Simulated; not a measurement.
**Which element took the place of Sb in Ca₂CdSb₂?**

```
CELL_PARAMETERS angstrom
4.44547 0.00000 0.00000
2.22273 -8.51768 0.00000
0.00000 0.00000 -7.46502
ATOMIC_POSITIONS crystal
Ca 0.29910 0.40180 0.42792
Ca 0.70090 0.59820 0.92792
Ca 0.46511 0.06978 0.76894
Ca 0.53489 0.93022 0.26894
Cd 0.09901 0.80198 0.60833
Cd 0.90099 0.19802 0.10833
Sb 0.06242 0.87516 0.97878
Sb 0.93758 0.12484 0.47878
Sb 0.32034 0.35932 0.00470
Sb 0.67966 0.64068 0.50470
```

Method: PBE, PAW datasets, plane waves to 420 eV, 6×6×4 Γ-centred mesh, fermi-dirac occupations of width 0.041 eV. Spin: none. Single points at fixed atoms.

Every Sb was replaced by another element on the same fractional sites, and the cell was resized from 28.27 to 24.83 Å³ an atom (6×6×4 Γ-centred mesh, fermi-dirac occupations of width 0.100 eV).

The runs give:

```json
{"quantity": "gap on the mesh (eV)", "Ca₂CdSb₂": "0.70", "the new compound": "0.94"}
{"quantity": "pressure (GPa)", "Ca₂CdSb₂": "4.7", "the new compound": "2.6"}
{"quantity": "formation energy (eV/atom)", "Ca₂CdSb₂": "-0.753", "the new compound": "-0.931"}
```

Mean Bader charges in e: the swapped site -1.34 → -1.45; Ca +1.33 → +1.36, Cd +0.02 → +0.17.

Problem. Which of these is the best guess for the element put in?
A. As
B. N
C. Br
D. Ga

Solution. A. The compound is Ca2CdAs2. Its As site carries -1.45 e; As has 5 outer electrons, a Pauling electronegativity of 2.18 and a covalent radius of 1.19 Å, against 5, 2.05 and 1.39 Å for Sb. N has 5, 3.04 and 0.71 Å; Br has 7, 2.96 and 1.20 Å; Ga has 3, 1.81 and 1.22 Å. Charge, size and the count of electrons narrow the choice, and this is the element that was used.

Origins: Ca2CdSb2, a known structure type with other elements put in, at an estimated volume; Ca2CdAs2, a known structure type with other elements put in, at an estimated volume. An invented cell need not be a known compound.

Caveats: atoms and cells are not relaxed; no spin-orbit coupling, which can shift gaps by tenths of an eV; pressure is positive in compression; a dash marks a value that doesn't apply or isn't given.

Cost: of two timed runs behind this (inputs of 10 atoms), the shorter needed 2.3 min of wall time and the longer 3.9 min, on one thread (processor not recorded). The program was a development build.
